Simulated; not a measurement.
# Ti3O: one candidate of a structure search

The task: take a trial cell of Ti3O to zero force and stress.

Program: an electronic-structure code. Level of theory: DFT PBE, scalar-relativistic, plane waves, PAW. These are calculated values, not measurements.

**1. The system as given**

Symmetry: Fm-3m, No. 225, cubic system. Conventional cell: a = 6.298 Å, b = 6.298 Å, c = 6.298 Å, α = 90.00°, β = 90.00°, γ = 90.00°. Ti (site symmetry -43m) has 4 Ti at 2.73 Å and 4 O at 2.73 Å as nearest neighbours. Ti (site symmetry m-3m) is surrounded by 8 Ti at 2.73 Å. O (site symmetry m-3m) has 8 Ti at 2.73 Å as nearest neighbours.

Coordinates:

```
CELL_PARAMETERS angstrom
0.00000 3.14881 3.14881
3.14881 0.00000 3.14881
3.14881 3.14881 0.00000
ATOMIC_POSITIONS crystal
Ti 0.25000 0.25000 0.25000
Ti 0.75000 0.75000 0.75000
Ti 0.50000 0.50000 0.50000
O 0.00000 0.00000 0.00000
```

The cell is invented: random cell by space group and Wyckoff sites (Fm-3m, No. 225). Lengths come from tabulated atomic sizes and are only a guess.

**2. A first look at the guess**

The input, input.yaml:

```yaml
crystal:
  lattice:
    - [0.0, 3.14881313, 3.14881313]
    - [3.14881313, 0.0, 3.14881313]
    - [3.14881313, 3.14881313, 0.0]
  atoms:
    - { symbol: Ti, position: [0.25, 0.25, 0.25], spin: 1.0 }
    - { symbol: Ti, position: [0.75, 0.75, 0.75], spin: 1.0 }
    - { symbol: Ti, position: [0.5, 0.5, 0.5], spin: 1.0 }
    - { symbol: O, position: [0.0, 0.0, 0.0] }
basis:
  ecutwfc: 420
kpoints:
  mp_grid: { grid: [6, 6, 6] }
hamiltonian:
  xc: pbe
scf:
  occupations: { method: gaussian, width: 0.1 }
  lower_state_search: "off"
output:
  forces: true
  stress: true
  eigenvalues: true
  populations: true
magnetization:
  spin_polarized: true
```

The run is started by

```bash
dft run input.yaml --threads 1 --pin off --max-ram 2560MiB --backend cpu --events-out ev --progress --plain --runs-dir out
```

What it wrote, shortened:

```text
[...]
SCF converged after 23 iterations
Magnetization: 1.5218 μB (21.7609 up, 20.2391 down)
Absolute magnetization: 1.5428 μB (∫|ρ↑−ρ↓|, with the PAW one-centre terms)
Spin contamination: 0.0361 ħ² per cell (⟨S²⟩ above its minimum at these occupations)
Per-site moments (μB) at R_I (Å): [(0.23818343785157362, 1.1248677669693719), (0.23818343785157342, 1.1248677669693716), (0.7088851713842764, 1.1248677669693716), (-0.008063994026570596, 1.1248677669693719)]
Free energy (F): -8062.650747 eV
[...]
E sigma→0 (E₀):  -8062.633347 eV
Entropy (-TS):   -0.034799 eV (-8.700 meV/atom)
Fermi energy:    11.995334 eV
[...]
--- Forces (eV/Å), atoms counted from 1 ---
  atom   1  Ti    -0.00000000     0.00000000    -0.00000000
  atom   2  Ti    -0.00000000    -0.00000000     0.00000000
  atom   3  Ti     0.00000000     0.00000000    -0.00000000
  atom   4  O     -0.00000000     0.00000000    -0.00000000
[...]
--- Stress (GPa, compression-positive) ---
       -6.876930       0.000000      -0.000000
       -0.000000      -6.876930       0.000000
        0.000000      -0.000000      -6.876930
  P = ⅓ Tr σ = -6.8769 GPa (-68.769 kbar)
--- Band table (eV; the first three rows and the last of 32) ---
  k-point 0 ↑: bands = ["-45.0012", "-44.9313", "-44.3463", "-21.3035", "-21.3035", "-21.3035", "-21.2650", "-21.2650", "-21.2650", "-20.6318", "-20.6318", "-20.6318", "-5.9881", "7.8098", "7.8098", "7.8098", "7.8263", "10.2122", "10.2122", "11.6742", "11.6742", "11.6742", "12.7356", [...]
--- Löwdin populations: 4 sites ---
  site symbol       q [e]    m [muB]
     0     Ti     11.5188     0.2840
     1     Ti     11.5188     0.2840
     2     Ti     11.9798     0.9177
     3      O      6.7322    -0.0073
  spilling = 0.005962 (of n_electrons = 42.000000)
```

Run time: 7.6 s. Hardware: 1 thread of Arm Neoverse V2, shared host; peak memory 0.33 GiB.

Site by site:

```
atom  moment in the atom's sphere (μB)  Löwdin electrons
 Ti1                              0.24             11.52
 Ti2                              0.24             11.52
 Ti3                              0.71             11.98
  O4                             -0.01              6.73
```

The Löwdin counts miss 0.25 of the 42 electrons, which the atomic orbitals do not span, so they are no charges.

From the probe: pressure -6.9 GPa, largest force 0.00 eV/Å, gap on this mesh none (metal). A cheap, loose relaxation comes first.

**3. Coarse relaxation**

Edit input.yaml of step 2 so:

```diff
@@ -26 +26,6 @@
   spin_polarized: true
+relax:
+  adjacent_minimum: "off"
+  f_tol: 0.04
+  max_steps: 70
+  cell: { stress_tol: 0.4 }
```

The run is started by

```bash
dft run input.yaml --threads 1 --pin off --max-ram 2560MiB --backend cpu --events-out ev --progress --plain --runs-dir out
```

What it wrote, shortened:

```text
Warning: RAYON_NUM_THREADS=1 ignored (pool sized by the plan → 1); use --threads N
[...]
Pseudopotentials: kind: paw
Pseudopotential: Ti, paw, valence charge 12, recommended cutoff 420 eV (normal), Ti.paw
Pseudopotential: O, paw, valence charge 6, recommended cutoff 420 eV (normal), O.paw
Functional definition: PBE
[...]
Crystal: 4 atoms, lattice volume = 62.441 Å³
Basis set: ecut = 420 eV, 1243 PW (Γ), exchange–correlation on 60×60×60 points (8 copies of the dense FFT grid, shifted against one another)
Bands: 27, of which v1, the nominal top of the filled ones, is band 21 counted from 1 (20 counted from 0)
Symmetry: 48 space group operations
Space group: Fm-3m (ITA 225), of the structure as read, at distance tolerance 4.0e-5 Å
Magnetic group: BNS 225.116 (UNI 1618), of the structure as read, at distance tolerance 4.0e-5 Å
k-points: 16 of 216
[...]
Starting moments: Σ|m| = 3 μB on 3 of 4 sites
[...]
--- Band table (eV; the first three rows and the last of 32) ---
[... band rows left out ...]
[...]
--- Relaxed structure (3 steps of the walk, 3 accepted, 1 SCFs on fresh bases) ---
  F+E_penalty+E_count = -8062.76516168 eV   max|allowed force component| = 1.966e-16 eV/Å   (the final SCF, on the basis selected at the relaxed cell)
  cell:  # Å, volume = 57.4848 Å³
    - [-1.2738430082238975e-34, 3.0631930514318455, 3.0631930514318455]
    - [3.0631930514318455, 7.133520846053826e-34, 3.0631930514318455]
    - [3.0631930514318455, 3.0631930514318455, 6.30552289070829e-34]
  atoms:
    - { symbol: Ti, position: [0.25, 0.25, 0.25] }
    - { symbol: Ti, position: [0.75, 0.75, 0.75] }
    - { symbol: Ti, position: [0.5, 0.5, 0.5] }
    - { symbol: O, position: [-1.0661633556248574e-33, 1.050872435960253e-33, 7.128395791039378e-34] }
--- Löwdin populations: 4 sites ---
  site symbol       q [e]    m [muB]
     0     Ti     11.5142     0.2288
     1     Ti     11.5142     0.2288
     2     Ti     12.0197     0.6842
     3      O      6.7246    -0.0081
  spilling = 0.005414 (of n_electrons = 42.000000)
```

It took 19 s on 1 thread of Arm Neoverse V2, shared host; peak memory 0.34 GiB.

The steps of the relaxation:

| step | energy from step 1 (eV/cell) | largest force component (eV/Å) | pressure (GPa) | volume (Å³) |
| --- | --- | --- | --- | --- |
| 1 | 0.0000 | 0.0000 | -6.88 | 62.44 |
| 2 | -0.1043 | 0.0000 | 3.06 | 55.53 |
| 3 | -0.1192 | 0.0000 | -0.07 | 57.48 |
| 4 | -0.1144 | 0.0000 | -0.19 | 57.48 |

Step 1 is the start. Step 4 repeats the geometry before it on a plane-wave basis chosen anew for that cell, so its energy need not be comparable with the rows above.

Lengths and angles in the start's conventional setting:

|  | before | after | change |
| --- | --- | --- | --- |
| a (Å) | 6.298 | 6.126 | -2.7 % |
| b (Å) | 6.298 | 6.126 | -2.7 % |
| c (Å) | 6.298 | 6.126 | -2.7 % |
| volume (Å³/atom) | 15.61 | 14.37 | -7.9 % |
| shortest distance (Å) | 2.727 | 2.653 | -2.7 % |
| space group (0.01 Å) | Fm-3m | Fm-3m | same |

The run keeps the 48 symmetry operations of the start, so it could not have lowered the symmetry.

Per atom:

```
atom  moment in the atom's sphere (μB)  Löwdin electrons
 Ti1                              0.19             11.51
 Ti2                              0.19             11.51
 Ti3                              0.52             12.02
  O4                             -0.01              6.72
```

The Löwdin counts miss 0.23 of the 42 electrons, which the atomic orbitals do not span, so they are no charges.

**4. Final relaxation**

The end of the coarse run is made exact in the group found at a tolerance of 0.06 Å and reduced to its primitive cell.

The input, input.yaml:

```yaml
crystal:
  lattice:
    - [0.0, 3.0631930514, 3.0631930514]
    - [3.0631930514, 0.0, 3.0631930514]
    - [3.0631930514, 3.0631930514, 0.0]
  atoms:
    - { symbol: Ti, position: [0.25, 0.25, 0.25], spin: 0.33 }
    - { symbol: Ti, position: [0.75, 0.75, 0.75], spin: 0.33 }
    - { symbol: Ti, position: [0.5, 0.5, 0.5], spin: 0.33 }
    - { symbol: O, position: [0.0, 0.0, 0.0] }
basis:
  ecutwfc: 420
kpoints:
  mp_grid: { grid: [14, 14, 14] }
hamiltonian:
  xc: pbe
scf:
  occupations: { method: gaussian, width: 0.1 }
output:
  forces: true
  stress: true
  eigenvalues: true
  populations: true
magnetization:
  spin_polarized: true
relax:
  adjacent_minimum: "off"
  f_tol: 0.01
  max_steps: 80
  cell: { stress_tol: 0.05 }
```

The run is started by

```bash
dft run input.yaml --threads 1 --pin off --max-ram 2560MiB --backend cpu --events-out ev --progress --plain --runs-dir out
```

What it wrote, shortened:

```text
Warning: RAYON_NUM_THREADS=1 ignored (pool sized by the plan → 1); use --threads N
[...]
Pseudopotentials: kind: paw
Pseudopotential: Ti, paw, valence charge 12, recommended cutoff 420 eV (normal), Ti.paw
Pseudopotential: O, paw, valence charge 6, recommended cutoff 420 eV (normal), O.paw
Functional definition: PBE
[...]
Crystal: 4 atoms, lattice volume = 57.485 Å³
Basis set: ecut = 420 eV, 1139 PW (Γ), exchange–correlation on 60×60×60 points (8 copies of the dense FFT grid, shifted against one another)
Bands: 26, of which v1, the nominal top of the filled ones, is band 21 counted from 1 (20 counted from 0)
Symmetry: 48 space group operations
Space group: Fm-3m (ITA 225), of the structure as read, at distance tolerance 3.9e-5 Å
Magnetic group: BNS 225.116 (UNI 1618), of the structure as read, at distance tolerance 3.9e-5 Å
k-points: 104 of 2744
[...]
Starting moments: Σ|m| = 0.99 μB on 3 of 4 sites
[...]
[... band rows left out ...]
[...]
--- Relaxed structure (2 steps of the walk, 2 accepted, 1 SCFs on fresh bases) ---
  F+E_penalty+E_count = -8062.77209453 eV   max|allowed force component| = 9.714e-17 eV/Å   (the final SCF, on the basis selected at the relaxed cell)
  cell:  # Å, volume = 57.2403 Å³
    - [-1.5375683185202511e-35, 3.0588438983379365, 3.0588438983379365]
    - [3.0588438983379365, -2.473046777684676e-35, 3.0588438983379365]
    - [3.0588438983379365, 3.0588438983379365, 3.383645490594727e-36]
  atoms:
    - { symbol: Ti, position: [0.25, 0.25, 0.25] }
    - { symbol: Ti, position: [0.7500000000000001, 0.7500000000000001, 0.7500000000000001] }
    - { symbol: Ti, position: [0.5, 0.5, 0.5] }
    - { symbol: O, position: [-2.1448957502672532e-35, 1.7846842502223712e-35, -8.186625001020033e-37] }
--- Löwdin populations: 4 sites ---
  site symbol       q [e]    m [muB]
     0     Ti     11.5125     0.1981
     1     Ti     11.5125     0.1981
     2     Ti     12.0239     0.7078
     3      O      6.7248     0.0098
  spilling = 0.005390 (of n_electrons = 42.000000)
```

Run time: 63 s. Hardware: 1 thread of Arm Neoverse V2, shared host; peak memory 0.52 GiB.

Relaxation path:

```csv
step,energy from step 1 (eV/cell),largest force component (eV/Å),pressure (GPa),volume (Å³)
1,0.0000,0.0000,-0.36,57.48
2,-0.0006,0.0000,0.04,57.24
3,-0.0002,0.0000,0.03,57.24
```

Step 1 is the start. Step 3 repeats the geometry before it on a plane-wave basis chosen anew for that cell, so its energy need not be comparable with the rows above.

Lengths and angles in the start's conventional setting:

|  | before | after | change |
| --- | --- | --- | --- |
| a (Å) | 6.126 | 6.118 | -0.1 % |
| b (Å) | 6.126 | 6.118 | -0.1 % |
| c (Å) | 6.126 | 6.118 | -0.1 % |
| volume (Å³/atom) | 14.37 | 14.31 | -0.4 % |
| shortest distance (Å) | 2.653 | 2.649 | -0.1 % |
| space group (0.01 Å) | Fm-3m | Fm-3m | same |

The run keeps the 48 symmetry operations of the start, so it could not have lowered the symmetry.

Site by site:

```
atom  moment in the atom's sphere (μB)  Löwdin electrons
 Ti1                              0.17             11.51
 Ti2                              0.17             11.51
 Ti3                              0.53             12.02
  O4                              0.01              6.72
```

The Löwdin counts miss 0.23 of the 42 electrons, which the atomic orbitals do not span, so they are no charges.

**5. A run with other settings**

The input, input.yaml:

```yaml
crystal:
  lattice:
    - [0.0, 3.0588438983, 3.0588438983]
    - [3.0588438983, 0.0, 3.0588438983]
    - [3.0588438983, 3.0588438983, 0.0]
  atoms:
    - { symbol: Ti, position: [0.25, 0.25, 0.25], spin: 0.33 }
    - { symbol: Ti, position: [0.75, 0.75, 0.75], spin: 0.33 }
    - { symbol: Ti, position: [0.5, 0.5, 0.5], spin: 0.33 }
    - { symbol: O, position: [0.0, 0.0, 0.0] }
basis:
  ecutwfc: 420
kpoints:
  mp_grid: { grid: [14, 14, 14] }
hamiltonian:
  xc: pbe
scf:
  occupations: { method: fixed }
  max_iter: 100
output:
  forces: true
  eigenvalues: true
  stress: true
magnetization:
  spin_polarized: true
```

The run is started by

```bash
dft run input.yaml --threads 1 --pin off --max-ram 2560MiB --backend cpu --events-out ev --progress --plain --runs-dir out
```

What it wrote:

```text
Error: inconsistent input (scf.occupations.method, magnetization): a σ = 0 step fill (method: fixed, or a smearing width below the step floor) with no hard lock on the total moment puts the same N_el/2 bands in each spin channel, which gives a total moment of zero, but the starting moments sum to +0.9900 μB; make the starting moments (crystal.atoms[].spin / magnetization.per_species / magnetization.initial_magnetization) sum to zero, or set magnetization.spin_locking.lock_magnetization: hard with an even integer magnetization.initial_magnetization, or use a smearing method with a finite width, such as fermi_dirac
```

It took 0.05 s on 1 thread of Arm Neoverse V2, shared host; peak memory 0.072 GiB.

**6. Diagnosis**

The program refused the input before any cycle. The line that matters: «inconsistent input (scf.occupations.method, magnetization): a σ = 0 step fill (method: fixed, or a smearing width below the step floor) with no hard lock on the total moment puts the same N_el/2 bands in each spin channel ...»

In the input, scf.occupations.method is fixed. A step filling can't move electrons between bands or spin channels.

Remedy: set scf.occupations.method to gaussian.

**7. Summary of results**

```
                                                              quantity                                                                      value
                                symmetry at the end (tolerance 0.05 Å)                                                space group Fm-3m (No. 225)
                                                     conventional cell  a = 6.118 Å, b = 6.118 Å, c = 6.118 Å, α = 90.00°, β = 90.00°, γ = 90.00°
                                                                volume                                                              14.31 Å³/atom
energy over the elements (uncorrected; H, N, O, F and Cl as molecules)                                                              +0.30 eV/atom
                                                       gap on the mesh                                                               none (metal)
                                                          total moment                                                               1.14 μB/cell
```

The space group Fm-3m (No. 225) is kept, and the volume per atom shrinks by 8.3 % from the first guess. The formation energy is positive, so the separate elements lie lower. No finished test with a distortion of lower symmetry is shown, so the end may be a saddle point. Other magnetic orders were not searched.
